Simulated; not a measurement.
**Two states of CoF2**

```
CELL_PARAMETERS angstrom
4.90044 0.00000 0.00000
0.00000 4.90044 0.00000
0.00000 0.00000 3.22131
ATOMIC_POSITIONS crystal
Co 0.00000 0.00000 0.00000
Co 0.50000 0.50000 0.50000
F 0.30400 0.30400 0.00000
F 0.69600 0.69600 0.00000
F 0.80400 0.19600 0.50000
F 0.19600 0.80400 0.50000
```

Single point with PBE. Cutoff 420 eV, PAW datasets, 5×5×7 Γ-centred k mesh, fermi-dirac filling (width 0.1 eV).

State A: Co1 up, Co2 down (collinear spin). State B: Co1 up, Co2 up (collinear spin).

Question: Compare the two self-consistent states.

Answer: State A is lower by 7.7 meV an atom at zero smearing.

```
state  free energy (meV/atom)  largest moment in a small sphere (μB)  net moment (μB/cell)  gap on mesh (eV)  pressure (GPa)  largest force (eV/Å)
    A                     0.0                                   2.56                  0.00              0.60            -5.9                  0.05
    B                     7.6                                   2.60                  6.00              0.46            -5.7                  0.05
```

Origin: a known structure type with other elements, at an estimated volume, so it need not be a known compound. Caveats: gaps of Fe, Co and Ni magnets come out low on these datasets; an odd or shifted mesh can miss the band edges, so this level's true gap may be smaller.

Run times: of two timed runs behind this (inputs of 6 atoms), the shorter took 72 s of wall time and the longer 87 s, on one thread (processor not recorded). The program was a development build.
